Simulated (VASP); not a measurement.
# Settings for CoSn: phonons at the zone centre

CoSn, P6/mmm (no. 191), 6 atoms in the cell. PBEsol, zone-centre phonons; PAW potentials Sn_d, Co (PBE set). VASP 6.6.1.

Wanted: optical modes within 5 cm⁻¹.

Geometry: relaxed with this functional.

POSCAR:
```
CoSn
1.0
    5.2205694559      0.0000000000      0.0000000000
   -2.6102847280      4.5211457711      0.0000000000
    0.0000000000      0.0000000000      4.1647524244
Sn Co
3 3
Direct
    0.0000000000      0.0000000000      0.0000000000
    0.3333333333      0.6666666667      0.5000000000
    0.6666666667      0.3333333333      0.5000000000
    0.5000000000      0.0000000000      0.0000000000
    0.5000000000      0.5000000000      0.0000000000
    0.0000000000      0.5000000000      0.0000000000
```

## Plane-wave cutoff (eV)

| Plane-wave cutoff (eV) | Optical modes, largest deviation (cm⁻¹) |
|---|---|
| 220 | 25.1 |
| 270 | 1.6 |
| 350 | 1.1 |
| 400 | 0.9 |
| 490 (reference) | 0.0 |

Chosen: 270, the loosest value from which every tighter one stays within half of the tolerance.

## All choices together

| Input | Optical modes, largest deviation (cm⁻¹) |
|---|---|
| program defaults, k mesh 4x4x4 (naive) | 18.4 |
| chosen settings | 1.6 |
| reference settings throughout | 0.0 |

The chosen settings stay within the tolerance of the reference run, but the reference itself isn't shown to be converged in: k mesh, Smearing width (eV).

## The input

INCAR:
```
SYSTEM = CoSn
ALGO = Normal ; EDIFF = 1E-7
ENCUT = 270 ; GGA = PS
IBRION = 6 ; ISIF = 2
ISMEAR = 1 ; ISPIN = 2
KPAR = 4 ; LASPH = .True.
LCHARG = .False. ; LMAXMIX = 4
LORBIT = 11 ; LREAL = .False.
LWAVE = .False. ; MAGMOM = 0 0 0 2 2 2
NELM = 120 ; NFREE = 2
NSW = 1 ; POTIM = 0.015
PREC = Accurate ; SIGMA = 0.2
```

KPOINTS:
```
Automatic mesh
0
Gamma
  8 8 10
  0 0 0
```

Commands:
```
cat potpaw_PBE.64/Sn_d/POTCAR potpaw_PBE.64/Co/POTCAR > POTCAR
mpirun -np 4 vasp_std > vasp.out
```

Limits: the smearing width of 0.2 eV wasn't varied; the cell was relaxed beforehand at a higher cutoff and on a dense mesh; whether these settings would do for relaxing it wasn't tried.

The chosen input took VASP 6.6.1 776 s on 4 cores (Intel Xeon Platinum 8375C @ 2.90GHz (Ice Lake)), a shared host.

## An input that fails: band parallelism (NCORE) with displacements that lower the symmetry

VASP's message: VASP internal routines have requested a change of the k-point set. Unfortunately, this is only possible if NPAR=number of nodes. Please remove the tag NPAR from the INCAR file and restart the ….

Changes against the starting input:
```
- KPAR = 4
+ KPAR = 1
+ NCORE = 2
```
